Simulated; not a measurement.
Computed with DFT PBE, scalar-relativistic, plane waves, PAW. Settings: cutoff 420 eV, Γ-centred meshes spaced at most about 0.3 Å⁻¹, and about 0.25 Å⁻¹ or finer for metals (2π included), Gaussian smearing. Collinear spin in cells that started with moments and kept them past the coarse steps, no spin elsewhere.

Temperature and zero-point effects are left out. All come from trial cells, and lower structures may exist.

Question: These unrelaxed guesses for GaIr are each relaxed within their symmetry. Order them by the energy at which they end, lowest first.
A.

```
CELL_PARAMETERS angstrom
3.29761 0.00000 0.00000
0.00000 3.29761 0.00000
0.00000 0.00000 3.29761
ATOMIC_POSITIONS crystal
Ga 0.00000 0.00000 0.00000
Ir 0.50000 0.50000 0.50000
```

B.

```
CELL_PARAMETERS angstrom
0.00000 2.50078 2.50078
2.50078 0.00000 2.50078
2.50078 2.50078 0.00000
ATOMIC_POSITIONS crystal
Ga 0.50000 0.50000 0.50000
Ir 0.00000 0.00000 0.00000
```

C.

```
CELL_PARAMETERS angstrom
2.96870 0.00000 0.00000
0.00000 2.96870 0.00000
0.00000 0.00000 6.73365
ATOMIC_POSITIONS crystal
Ga 0.00000 0.00000 0.50000
Ir 0.00000 0.00000 0.00000
```

D.

```
CELL_PARAMETERS angstrom
3.05071 0.00000 0.00000
-1.52535 2.64199 0.00000
0.00000 0.00000 3.94636
ATOMIC_POSITIONS crystal
Ga 0.00000 0.00000 0.00000
Ir 0.00000 0.00000 0.50000
```

Answer: A (ends in Pm-3m, caesium chloride type, 0 meV/atom), B (ends in Fm-3m, rock salt type, 0.55 eV/atom), D (ends in P6/mmm, 0.62 eV/atom), C (ends in P4/mmm, 0.84 eV/atom).

Spin–orbit coupling, which can matter for Ir, is left out. Cells relaxed within their symmetry can be saddle points. The part of the Crystallography Open Database at hand lists GaIr in space group No. 221; sharing a group (Pm-3m) doesn't make a cell the listed structure. Some structure types and database cells were kept out of the candidates from the start, so a known form may be missing.

Run times: 4 of the runs behind this (PBE cell relaxation; inputs of 2 atoms) took 32 s to 7.8 min of wall time each, on one thread of Intel Xeon at 2.5 GHz (Skylake/Cascade Lake). Launch command: `dft run input.yaml --threads 1 --pin off --max-ram 2560MiB --backend cpu --events-out ev --progress --plain --runs-dir out`. The hosts were shared, and the program was a development build.
